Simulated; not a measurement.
**Notes on Ag$_{3}$Sn**

```yaml
crystal:
  lattice:
    - [5.93016, 0.00000, 0.00000]
    - [0.00000, 4.66636, 0.00000]
    - [0.00000, 0.00000, 5.12003]
  atoms:
    - { symbol: Ag, position: [0.00000, 0.50000, 0.66700] }
    - { symbol: Ag, position: [0.50000, 0.00000, 0.33300] }
    - { symbol: Sn, position: [0.00000, 0.00000, 0.33300] }
    - { symbol: Sn, position: [0.50000, 0.50000, 0.66700] }
    - { symbol: Ag, position: [0.25000, 0.00000, 0.83300] }
    - { symbol: Ag, position: [0.75000, 0.00000, 0.83300] }
    - { symbol: Ag, position: [0.75000, 0.50000, 0.16700] }
    - { symbol: Ag, position: [0.25000, 0.50000, 0.16700] }
```

Single point with PBE, no spin polarisation. Cutoff 420 eV, PAW datasets, 6×7×7 Γ-centred k mesh, fermi-dirac filling (width 0.1 eV).

**Stress.** The pressure is 9.5 GPa (compression positive), so with the atoms held at these fractions the cell would first expand. The principal stresses 8.6, 9.0, 10.8 GPa differ, so its shape would change too.
**Charges.** Bader charges in e: Ag -0.13, Sn +0.39. In the mean Sn gives up most and Ag takes most.
**Formation energy.** 0.02 eV an atom against the elements' usual phases (free molecules for gases, crystals otherwise, with no correction for O₂ or N₂), too near zero to call. Relaxing would lower it.
**Forces.** The largest is on Ag2 (and as large on other atoms): 0.19 eV/Å, components (0.00, 0.00, -0.19). It makes 73° with the line to a nearest neighbour, Ag7 at 2.89 Å.
**Contacts.** Sn–Ag at 2.89 Å: least valence density 0.25 e/Å³ and ELF 0.28 there. Ag–Ag at 2.89 Å: least valence density 0.22 e/Å³ and ELF 0.17 there. Both are smooth PAW fields, read partly inside the augmentation spheres.
**At the Fermi level.** It is a metal, with about 2.2 states/eV a cell as the mean within 0.25 eV of the Fermi level, mostly Sn p (49 %), Ag s (16 %) and Ag d (15 %).

Origin: a known structure type with other elements, at an estimated volume, so it need not be a known compound.

Time and hardware: the run behind this (8 atoms in its input) took 2 min (wall time) on one thread (processor not recorded). The program was a development build.
